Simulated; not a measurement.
# K2NaVF6: one geometry, two states

An SCF can end in more than one state. Here K2NaVF6, a known cell with elements exchanged on some sites, is run from each state found earlier: which lies lowest, and what else changes?

Program: an electronic-structure code. Level of theory: DFT, PBEsol, with U_eff = 2.65 eV on V d, plane waves, PAW. These are calculated values, not measurements.

## Step 1: The system as given

Cell: a = 5.562 Å, b = 5.649 Å, c = 5.946 Å, α = 58.13°, β = 60.01°, γ = 61.71°. First neighbours, in Å of the first eight atoms: F1: 1 V at 1.99, 1 Na at 2.24, 3 K at 2.70 to 2.79; F2: 1 V at 1.83, 1 Na at 2.17; F3: 1 V at 1.86; F4: 1 V at 1.98, 1 Na at 2.15, 3 K at 2.75 to 2.90; F5: 1 V at 1.94, 1 Na at 2.05; F6: 1 V at 1.70, 1 Na at 2.03; Na7: 5 F at 2.03 to 2.24; V8: 6 F at 1.70 to 1.99.

As a file:

```
CELL_PARAMETERS angstrom
0.02866 4.03469 3.82781
4.16687 0.04234 3.81412
4.27677 4.13090 -0.06755
ATOMIC_POSITIONS crystal
F 0.76784 0.23920 0.21661
F 0.23088 0.76753 0.23655
F 0.23900 0.78218 0.76326
F 0.75519 0.23368 0.77574
F 0.24563 0.23050 0.77413
F 0.76614 0.76699 0.22801
Na 0.51130 0.49451 0.49173
V 0.00397 0.96913 0.01429
K 0.25710 0.23341 0.24478
K 0.75197 0.73342 0.75428
```

The states: A, no atom with a moment over 0.3 μB (no spin polarisation); B, V8 up (collinear spin). Each run reads its own saved solution as saved_state.

## Step 2: Run from state A

input.yaml

```yaml
crystal:
  lattice:
    - [0.028656, 4.034688, 3.827806]
    - [4.166874, 0.04234, 3.814122]
    - [4.276767, 4.130896, -0.067553]
  atoms:
    - { symbol: F, position: [0.767835, 0.239197, 0.216614] }
    - { symbol: F, position: [0.230881, 0.767531, 0.236553] }
    - { symbol: F, position: [0.238999, 0.78218, 0.763259] }
    - { symbol: F, position: [0.755191, 0.233679, 0.77574] }
    - { symbol: F, position: [0.245629, 0.230498, 0.774127] }
    - { symbol: F, position: [0.766142, 0.766986, 0.228014] }
    - { symbol: Na, position: [0.511295, 0.494512, 0.491731] }
    - { symbol: V, position: [0.003968, 0.96913, 0.014288] }
    - { symbol: K, position: [0.257102, 0.233414, 0.244784] }
    - { symbol: K, position: [0.751969, 0.733418, 0.754278] }
kpoints:
  mp_grid: { grid: [4, 4, 4], shift: [0.0, 0.0, 0.0] }
magnetization:
  spin_polarized: false
scf:
  occupations: { method: methfessel_paxton, width: 0.0227 }
  lower_state_search: "off"
  max_iter: 200
hamiltonian:
  pseudopotentials: { kind: paw }
  xc: pbesol
  hubbard:
    projectors: all-electron-ortho-atomic
    sites: [{ species: V, l: d, u_eff: 2.65 }]
    double_counting: amf
basis:
  ecutwfc: 420
  fft_grid_basis: typed
output:
  forces: true
  stress: true
  eigenvalues: true
  bader: true
  populations: true
  elf: true
  write_potential: true
  volumetric_format: npy
  dos:
    e_range: [-12, 8]
    de: 0.05
    projected: { site_lists: { F: [F], K: [K], Na: [Na], V: [V] } }
checkpoint:
  read: saved_state
```

Output, shortened:

```text
Warning: checkpoint.read: basis.xc_grid differs: saved 1, current 2 (points along each axis for each point of the dense box; where the key is left out runs that use forces, runs that use the stress, dielectric runs by a finite field, finite-displacement phonons, runs of [...]
Warning: RAYON_NUM_THREADS=2 ignored (pool sized by the plan → 2); use --threads N
F: projections on atomic orbitals take those of the free atom [He] 2s2 2p5, of charge +0.00 (hamiltonian.pseudopotentials.projection_atoms); the dataset's partial waves leave at most 1.6e-8 of an orbital's norm unspanned inside its sphere
Na: projections on atomic orbitals take those of the free atom [He] 2s2 2p6 3s1, of charge +0.00 (hamiltonian.pseudopotentials.projection_atoms); the dataset's partial waves leave at most 1.8e-8 of an orbital's norm unspanned inside its sphere
V: projections on atomic orbitals take those of the free atom [Ne] 3s2 3p6 3d3 4s2, of charge +0.00 (hamiltonian.pseudopotentials.projection_atoms); the dataset's partial waves leave at most 5.8e-7 of an orbital's norm unspanned inside its sphere
K: projections on atomic orbitals take those of the free atom [Ne] 3s2 3p6 4s1, of charge +0.00 (hamiltonian.pseudopotentials.projection_atoms); the dataset's partial waves leave at most 2.3e-7 of an orbital's norm unspanned inside its sphere
[...]
Pseudopotentials: kind: paw
Pseudopotential: F, paw, valence charge 7, recommended cutoff 420 eV (normal), F.paw
Pseudopotential: Na, paw, valence charge 9, recommended cutoff 420 eV (normal), Na.paw
[...]
DFT+U double counting: amf (around mean field; hamiltonian.hubbard.double_counting)
--- Forces (eV/Å), atoms counted from 1 ---
  atom   1  F      0.37860006     0.35012943    -0.14228480
  atom   2  F     -0.11493324     2.25792344    -0.03116750
  atom   3  F     -1.81542248     0.12808762     0.04187112
  atom   4  F     -0.34433075    -0.20017375     0.09451546
  atom   5  F     -0.00185354    -0.08559431    -0.90323079
  atom   6  F      0.12595342    -0.05222367    -2.64047497
  atom   7  Na     0.01562457     0.04211108    -0.41827025
  atom   8  V      1.67458903    -2.44247250     3.85360932
[...]
--- Stress (GPa, compression-positive) ---
        5.506798      -0.109621      -0.636619
       -0.109612       9.081756       0.741704
       -0.636630       0.741819      11.628708
  P = ⅓ Tr σ = 8.7391 GPa (87.391 kbar)
--- Band table (eV; the first three rows and the last of 36) ---
[...]
Occupation matrices written to <dir>
--- Löwdin populations: 10 sites ---
  site symbol       q [e]
     0      F      7.6429
     1      F      7.5873
     2      F      7.5920
     3      F      7.6417
     4      F      7.6055
     5      F      7.4685
     6     Na      8.2145
     7      V     11.6661
     8      K      8.1566
     9      K      8.1566
  spilling = 0.003273 (of n_electrons = 82.000000)
--- Bader charges: 10 sites ---
  site symbol  charge [e]  shift [e]
     0      F     -0.7948     0.0000
     1      F     -0.7659     0.0012
     2      F     -0.7686     0.0008
     3      F     -0.7936     0.0000
     4      F     -0.7739     0.0002
     5      F     -0.6946     0.0021
     6     Na      0.8809     0.0002
     7      V      1.9554     0.0044
     8      K      0.8773     0.0000
     9      K      0.8778     0.0000
  estimated error of the sums over rays = 3.4e-4 e
```

It took 55 s on 2 threads of an x86-64 CPU, shared host; peak memory 0.66 GiB.

## Step 3: State A: levels and charges

States per cell by energy window, from dos.tsv and pdos.tsv (tetrahedra; eV from the Fermi level):

| from | to | total | F p | V d |
| --- | --- | --- | --- | --- |
| -9.0 | -8.0 | 3.99 | 3.54 | 0.35 |
| -8.0 | -7.0 | 9.42 | 8.27 | 0.75 |
| -7.0 | -6.0 | 8.56 | 8.17 | 0.15 |
| -6.0 | -5.0 | 12.02 | 11.80 | 0.04 |
| -5.0 | -4.0 | 0.00 | 0.00 | 0.00 |
| -4.0 | -3.0 | 0.00 | 0.00 | 0.00 |
| -3.0 | -2.0 | 0.00 | 0.00 | 0.00 |
| -2.0 | -1.0 | 0.00 | 0.00 | 0.00 |
| -1.0 | 0.0 | 2.00 | 0.33 | 1.64 |
| 0.0 | 1.0 | 4.00 | 0.48 | 3.43 |
| 1.0 | 2.0 | 0.00 | 0.00 | 0.00 |
| 2.0 | 3.0 | 2.08 | 0.34 | 1.38 |
| 3.0 | 4.0 | 2.62 | 0.33 | 1.57 |

On the mesh the valence top lies at -0.45 eV and the conduction bottom at 0.45 eV on this scale.

Gathered by element (positive charge: electrons given up): Löwdin charges also hold the electrons that the projection spills.

| element | atoms | Bader charge (e) | Bader volume (Å³) | Löwdin charge (e) |
| --- | --- | --- | --- | --- |
| F | 6 | -0.79 to -0.69 | 12.8 to 14.0 | -0.64 to -0.47 |
| Na | 1 | +0.88 | 7.0 | +0.79 |
| V | 1 | +1.96 | 7.4 | +1.33 |
| K | 2 | +0.88 | 17.7 to 17.8 | +0.84 |

Löwdin charges rest on a small set of atomic orbitals that misses 0.3 % of the electrons, so they need not add up to the cell's charge and can differ from Bader's even in sign.

Occupation eigenvalues of the Hubbard shells:

| atom | shell | spin | eigenvalues |
| --- | --- | --- | --- |
| V8 | d | each | 0.13 0.13 0.19 0.24 0.99 |

## Step 4: State B: the run

input.yaml

```yaml
crystal:
  lattice:
    - [0.028656, 4.034688, 3.827806]
    - [4.166874, 0.04234, 3.814122]
    - [4.276767, 4.130896, -0.067553]
  atoms:
    - { symbol: F, position: [0.767835, 0.239197, 0.216614], spin: 0.0 }
    - { symbol: F, position: [0.230881, 0.767531, 0.236553], spin: 0.0 }
    - { symbol: F, position: [0.238999, 0.78218, 0.763259], spin: 0.0 }
    - { symbol: F, position: [0.755191, 0.233679, 0.77574], spin: 0.0 }
    - { symbol: F, position: [0.245629, 0.230498, 0.774127], spin: 0.0 }
    - { symbol: F, position: [0.766142, 0.766986, 0.228014], spin: 0.0 }
    - { symbol: Na, position: [0.511295, 0.494512, 0.491731], spin: 0.0 }
    - { symbol: V, position: [0.003968, 0.96913, 0.014288], spin: 2.0 }
    - { symbol: K, position: [0.257102, 0.233414, 0.244784], spin: 0.0 }
    - { symbol: K, position: [0.751969, 0.733418, 0.754278], spin: 0.0 }
kpoints:
  mp_grid: { grid: [4, 4, 4], shift: [0.0, 0.0, 0.0] }
magnetization:
  spin_polarized: true
scf:
  occupations: { method: methfessel_paxton, width: 0.0227 }
  lower_state_search: "off"
  max_iter: 200
hamiltonian:
  pseudopotentials: { kind: paw }
  xc: pbesol
  hubbard:
    projectors: all-electron-ortho-atomic
    sites: [{ species: V, l: d, u_eff: 2.65 }]
    double_counting: amf
basis:
  ecutwfc: 420
  fft_grid_basis: typed
output:
  forces: true
  stress: true
  eigenvalues: true
  bader: true
  populations: true
  elf: true
  write_potential: true
  volumetric_format: npy
  dos:
    e_range: [-12, 8]
    de: 0.05
    projected: { site_lists: { F: [F], K: [K], Na: [Na], V: [V] } }
checkpoint:
  read: saved_state
```

Output, shortened:

```text
Warning: checkpoint.read: basis.xc_grid differs: saved 1, current 2 (points along each axis for each point of the dense box; where the key is left out runs that use forces, runs that use the stress, dielectric runs by a finite field, finite-displacement phonons, runs of [...]
Warning: RAYON_NUM_THREADS=2 ignored (pool sized by the plan → 2); use --threads N
F: projections on atomic orbitals take those of the free atom [He] 2s2 2p5, of charge +0.00 (hamiltonian.pseudopotentials.projection_atoms); the dataset's partial waves leave at most 1.6e-8 of an orbital's norm unspanned inside its sphere
Na: projections on atomic orbitals take those of the free atom [He] 2s2 2p6 3s1, of charge +0.00 (hamiltonian.pseudopotentials.projection_atoms); the dataset's partial waves leave at most 1.8e-8 of an orbital's norm unspanned inside its sphere
[...]
  P = ⅓ Tr σ = 9.2705 GPa (92.705 kbar)
--- Band table (eV; the first three rows and the last of 72) ---
[...]
Occupation matrices written to <dir>
--- Löwdin populations: 10 sites ---
  site symbol       q [e]    m [muB]
     0      F      7.6438     0.0241
     1      F      7.5814     0.0405
     2      F      7.5949     0.0430
     3      F      7.6381     0.0222
     4      F      7.6252     0.0203
     5      F      7.5054     0.0461
     6     Na      8.2144     0.0000
     7      V     11.6111     1.7763
     8      K      8.1578     0.0050
     9      K      8.1578     0.0045
  spilling = 0.003293 (of n_electrons = 82.000000)
--- Bader charges: 10 sites ---
  site symbol  charge [e]  shift [e]    m [muB]
     0      F     -0.7966     0.0001     0.0390
     1      F     -0.7629     0.0008     0.0596
     2      F     -0.7715     0.0006     0.0630
     3      F     -0.7931     0.0000     0.0357
     4      F     -0.7854     0.0002     0.0310
     5      F     -0.7186     0.0025     0.0649
     6     Na      0.8808     0.0002     0.0010
     7      V      1.9901     0.0042     1.7011
     8      K      0.8787     0.0000     0.0030
     9      K      0.8786     0.0000     0.0019
  estimated error of the sums over rays = 3.3e-4 e
```

Run time: 92 s. Hardware: 2 threads of an x86-64 CPU, shared host; peak memory 0.77 GiB.

## Step 5: What state B looks like

States per cell by energy window, from dos.tsv and pdos.tsv (tetrahedra; eV from the Fermi level):

| from | to | total | up | down | F p | V d |
| --- | --- | --- | --- | --- | --- | --- |
| -9.0 | -8.0 | 2.54 | 1.54 | 1.00 | 2.13 | 0.29 |
| -8.0 | -7.0 | 8.54 | 4.46 | 4.08 | 7.34 | 0.88 |
| -7.0 | -6.0 | 8.72 | 4.13 | 4.59 | 8.16 | 0.28 |
| -6.0 | -5.0 | 12.46 | 6.23 | 6.22 | 12.13 | 0.07 |
| -5.0 | -4.0 | 3.75 | 1.64 | 2.11 | 3.71 | 0.01 |
| -4.0 | -3.0 | 0.00 | 0.00 | 0.00 | 0.00 | 0.00 |
| -3.0 | -2.0 | 0.00 | 0.00 | 0.00 | 0.00 | 0.00 |
| -2.0 | -1.0 | 1.26 | 1.26 | 0.00 | 0.25 | 0.99 |
| -1.0 | 0.0 | 0.74 | 0.74 | 0.00 | 0.15 | 0.57 |
| 0.0 | 1.0 | 0.12 | 0.12 | 0.00 | 0.01 | 0.10 |
| 1.0 | 2.0 | 1.88 | 0.88 | 1.00 | 0.23 | 1.61 |
| 2.0 | 3.0 | 2.06 | 0.04 | 2.02 | 0.20 | 1.77 |
| 3.0 | 4.0 | 4.21 | 2.12 | 2.09 | 0.61 | 2.82 |
| 4.0 | 5.0 | 1.59 | 0.79 | 0.80 | 0.13 | 0.19 |

On the mesh the valence top lies at -0.92 eV and the conduction bottom at 0.92 eV on this scale.

By element, from the tables in the log (a charge is positive for electrons lost): Löwdin charges also hold the electrons that the projection spills.

| element | atoms | Bader charge (e) | Bader volume (Å³) | Löwdin charge (e) | Bader moment, size (μB) |
| --- | --- | --- | --- | --- | --- |
| F | 6 | -0.80 to -0.72 | 12.8 to 14.0 | -0.64 to -0.50 | 0.03 to 0.06 |
| Na | 1 | +0.88 | 7.0 | +0.79 | 0.00 |
| V | 1 | +1.99 | 7.2 | +1.39 | 1.70 |
| K | 2 | +0.88 | 17.7 to 17.8 | +0.84 | 0.00 |

The Löwdin projection spills 0.3 % of the electrons and depends on the orbitals chosen; where it disagrees with Bader's partition, neither is an observable.

Occupation eigenvalues of the Hubbard shells:

| atom | shell | spin | eigenvalues |
| --- | --- | --- | --- |
| V8 | d | up | 0.13 0.20 0.23 0.99 0.99 |
| V8 | d | down | 0.10 0.11 0.13 0.20 0.23 |

The main site moments: V8 up.

## Step 6: Comparison

| state | free energy (meV/atom) | largest site moment (μB) | size of the net moment (μB/cell) | gap (eV) | pressure (GPa) | largest force (eV/Å) | SCF cycles |
| --- | --- | --- | --- | --- | --- | --- | --- |
| A | 109.8 | – | – | 0.89 | 8.7 | 4.86 | 8 |
| B | 0.0 | 1.25 | 2.00 | 1.84 | 9.3 | 5.84 | 13 |

What this shows: State B wins by 109.8 meV per atom over A. The atoms are far from rest (forces to 5.8 eV/Å), so order and character hold for this geometry alone. At the same volume their pressures differ by 0.5 GPa, the state with the larger moments having the higher pressure, so it wants the larger volume. Not all runs allow spin: where it is off, the gap in energy is mostly the cost of forbidding moments, not two ends of one search.
